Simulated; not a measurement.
## In started on a Si site next to a Si vacancy in 4H-SiC, 95 atoms, charge +1

All numbers below come from an electronic-structure code, DFT, PBEsol, PAW, plane waves.

Command:

```sh
dft run in.yaml --threads 8 --pin off --max-ram 118750MiB --runs-dir r --events-out ev --progress --plain --backend cuda --devices 0, --max-vram 170GiB
```

The input less its lattice and atoms (starting moments on atoms near the defect: 4 μB in all):

```yaml
crystal:
  symmetry: { detect: false }
kpoints:
  mp_grid: { grid: [1, 1, 1], shift: [0.25, 0.25, 0.25] }
hamiltonian:
  xc: pbesol
total_charge: 1
magnetization:
  spin_polarized: true
scf:
  occupations: { method: fermi_dirac, width: 0.01 }
relax:
  f_tol: 0.03
  max_steps: 80
  escape_saddle: false
  adjacent_minimum: "off"
output:
  forces: true
  eigenvalues: true
  populations: true
  charged_corrections: { epsilon: 9.7 }
```

Start:

```
Si In C
1.0
     9.23420    0.00000    0.00000
     0.00000   10.66274    0.00000
     0.00000    0.00000   10.07595
Si In C
46 1 48
Direct
  0.99742 0.00040 0.49676
  0.33816 0.00017 0.50206
  0.99663 0.50137 0.50030
  0.66385 0.00096 0.49915
  0.49956 0.25127 0.49912
  0.16980 0.74911 0.49717
  0.83438 0.24633 0.49928
  0.66846 0.50031 0.50069
  0.49987 0.74837 0.49749
  0.83233 0.75210 0.50058
  0.99996 0.16739 0.24912
  0.33368 0.16665 0.24974
  0.16779 0.41346 0.24930
  0.00133 0.66667 0.24998
  0.66860 0.16681 0.24963
  0.50095 0.41522 0.24872
  0.33571 0.67068 0.24985
  0.16500 0.91847 0.24898
  0.83285 0.41734 0.24879
  0.66198 0.66675 0.24918
  0.49654 0.91522 0.24988
  0.83074 0.91531 0.25230
  0.16479 0.08301 0.74616
  0.00205 0.33595 0.75079
  0.49822 0.08572 0.74936
  0.33082 0.33481 0.75131
  0.16490 0.58526 0.74980
  0.99929 0.83248 0.75181
  0.83286 0.08275 0.75166
  0.66776 0.33246 0.75129
  0.49826 0.58154 0.74749
  0.33750 0.83275 0.75035
  0.83425 0.58366 0.75181
  0.66700 0.83340 0.74992
  0.00227 0.00128 0.99913
  0.33466 0.00099 0.99675
  0.16945 0.25297 0.99918
  0.00060 0.50029 0.99749
  0.66657 0.99841 0.00164
  0.49868 0.24841 0.99825
  0.33387 0.49878 0.00036
  0.16392 0.75154 0.00296
  0.83513 0.25165 0.00225
  0.66979 0.49828 0.00119
  0.50239 0.74837 0.00192
  0.83069 0.75177 0.99717
  0.33012 0.49433 0.49954
  0.99863 0.00183 0.18637
  0.32907 0.00086 0.18488
  0.16710 0.25266 0.18761
  0.99865 0.50357 0.18760
  0.66487 0.99909 0.18840
  0.49963 0.24865 0.18433
  0.33287 0.49773 0.18488
  0.16710 0.75095 0.18525
  0.83029 0.25177 0.18975
  0.66589 0.50153 0.18890
  0.50374 0.74549 0.18826
  0.83144 0.74946 0.18823
  0.99997 0.00055 0.68915
  0.33559 0.99974 0.68925
  0.16263 0.24691 0.68709
  0.99825 0.50063 0.68766
  0.66672 0.00299 0.68576
  0.50010 0.24927 0.68608
  0.33374 0.49978 0.68968
  0.16737 0.75236 0.68699
  0.83598 0.24795 0.69206
  0.67003 0.50513 0.68852
  0.50337 0.74801 0.68561
  0.83574 0.74921 0.68730
  0.99982 0.16603 0.43836
  0.33360 0.17001 0.44045
  0.16431 0.41462 0.43780
  0.99970 0.66391 0.43740
  0.66499 0.16707 0.44112
  0.50133 0.41685 0.43801
  0.33112 0.66603 0.43997
  0.16888 0.91449 0.43683
  0.83474 0.41848 0.43918
  0.66727 0.66683 0.43879
  0.50187 0.91939 0.43837
  0.83362 0.91536 0.43324
  0.16612 0.08465 0.94020
  0.00276 0.33506 0.93859
  0.50270 0.08193 0.93371
  0.33243 0.33345 0.93896
  0.17064 0.58287 0.93916
  0.99687 0.83621 0.93698
  0.83740 0.08332 0.93887
  0.66563 0.33631 0.94010
  0.49713 0.58803 0.93290
  0.33513 0.83385 0.94123
  0.83257 0.58230 0.93789
  0.66694 0.83429 0.93896
```

Steps:

```tsv
step	energy less the first (eV)	largest force component (eV/Å)
start	0.000	5.794
1	-3.640	1.735
2	-4.008	1.919
3	-4.348	0.162
4	-4.361	0.152
5	-4.366	0.122
6	-4.372	0.064
7	-4.377	0.046
8	-4.381	0.042
9	-4.410	0.262
10	-4.497	0.267
11	-4.515	0.329
12	-4.569	0.318
13	-4.620	0.279
14	-4.761	0.718
15	-5.176	1.319
16	-5.884	2.071
17	-6.788	2.234
18	-7.810	2.308
19	-8.851	2.122
20	-9.809	1.642
21	-10.163	0.693
22	-10.280	0.215
23	-10.288	0.124
24	-10.292	0.019
```

End:

```
Si In C
1.0
     9.23420    0.00000    0.00000
     0.00000   10.66274    0.00000
     0.00000    0.00000   10.07595
Si In C
46 1 48
Direct
  0.00196 0.00114 0.50237
  0.33151 0.99967 0.50189
  0.99491 0.50984 0.49978
  0.66835 0.00272 0.50043
  0.50044 0.25117 0.50185
  0.16726 0.75506 0.49826
  0.83917 0.25350 0.50304
  0.66418 0.50195 0.49878
  0.49728 0.75277 0.49804
  0.83219 0.75343 0.49901
  0.00592 0.17085 0.25436
  0.32934 0.17026 0.25380
  0.16850 0.42400 0.24134
  0.00001 0.67163 0.24723
  0.66813 0.16887 0.25044
  0.50326 0.41770 0.24724
  0.33408 0.67388 0.24650
  0.16678 0.91931 0.24986
  0.83400 0.41978 0.24908
  0.66648 0.67006 0.24837
  0.50070 0.92059 0.24921
  0.83398 0.92038 0.24886
  0.16682 0.08093 0.74956
  0.00129 0.33237 0.74348
  0.50098 0.08382 0.75038
  0.33336 0.33134 0.74653
  0.16631 0.58529 0.75141
  0.99934 0.83404 0.74993
  0.83257 0.08439 0.75100
  0.66654 0.33483 0.75118
  0.49760 0.58331 0.74804
  0.33319 0.83363 0.75012
  0.83161 0.58454 0.74814
  0.66586 0.83389 0.74897
  0.99971 0.00294 0.00025
  0.33394 0.00232 0.00019
  0.16740 0.25288 0.99939
  0.00049 0.50233 0.99677
  0.66701 0.00144 0.99952
  0.49934 0.24987 0.00034
  0.33334 0.50199 0.99520
  0.16582 0.75332 0.99892
  0.83534 0.25162 0.00013
  0.66702 0.50230 0.99877
  0.50065 0.75244 0.99843
  0.83314 0.75246 0.99850
  0.29920 0.48690 0.48507
  0.00146 0.00495 0.18878
  0.33269 0.00422 0.18878
  0.16748 0.25607 0.18909
  0.99999 0.50387 0.18629
  0.66760 0.00311 0.18672
  0.49892 0.25016 0.18882
  0.33698 0.50478 0.18427
  0.16583 0.75425 0.18472
  0.83681 0.25232 0.19029
  0.66873 0.50312 0.18548
  0.50155 0.75458 0.18481
  0.83337 0.75372 0.18599
  0.99929 0.00121 0.68798
  0.33370 0.00071 0.68778
  0.16743 0.24605 0.66355
  0.00132 0.50063 0.68501
  0.66704 0.00084 0.68733
  0.50154 0.25031 0.68786
  0.32872 0.49809 0.69893
  0.16611 0.75169 0.68635
  0.83262 0.25110 0.68829
  0.66551 0.50060 0.68612
  0.49869 0.75068 0.68579
  0.83310 0.75112 0.68593
  0.02531 0.17759 0.44916
  0.31122 0.17602 0.44884
  0.16868 0.21201 0.51601
  0.99998 0.67233 0.43537
  0.67130 0.16775 0.43855
  0.51018 0.40963 0.43054
  0.33077 0.68304 0.42924
  0.16513 0.92131 0.43781
  0.83814 0.41951 0.43723
  0.66576 0.66984 0.43663
  0.50075 0.92321 0.43744
  0.83503 0.92126 0.43720
  0.16681 0.08668 0.93743
  0.00262 0.33468 0.93366
  0.50044 0.08424 0.93761
  0.33276 0.33247 0.93604
  0.16538 0.58684 0.93837
  0.99945 0.83653 0.93734
  0.83346 0.08551 0.93834
  0.66699 0.33449 0.93979
  0.50094 0.58554 0.93682
  0.33315 0.83580 0.93779
  0.83375 0.58518 0.93588
  0.66695 0.83529 0.93627
```

Self-consistency was reached.

Time: 27 s of wall time on one NVIDIA GB200 with 8 processor threads, on a host shared with other runs; peak host memory 2 GiB.

How much energy did the relaxation gain, and which atom moved most?

10.29 eV in 24 steps, from a start with small random displacements; atom 74 (C) moved 2.30 Å, the median atom 0.05 Å (drift of the whole cell removed).

The moment started at 4 μB and ended at 0.0 μB; no other spin state is shown. The program warned that the state may not be the lowest. The one k point has no symmetry partners, which can distort the end along one axis.
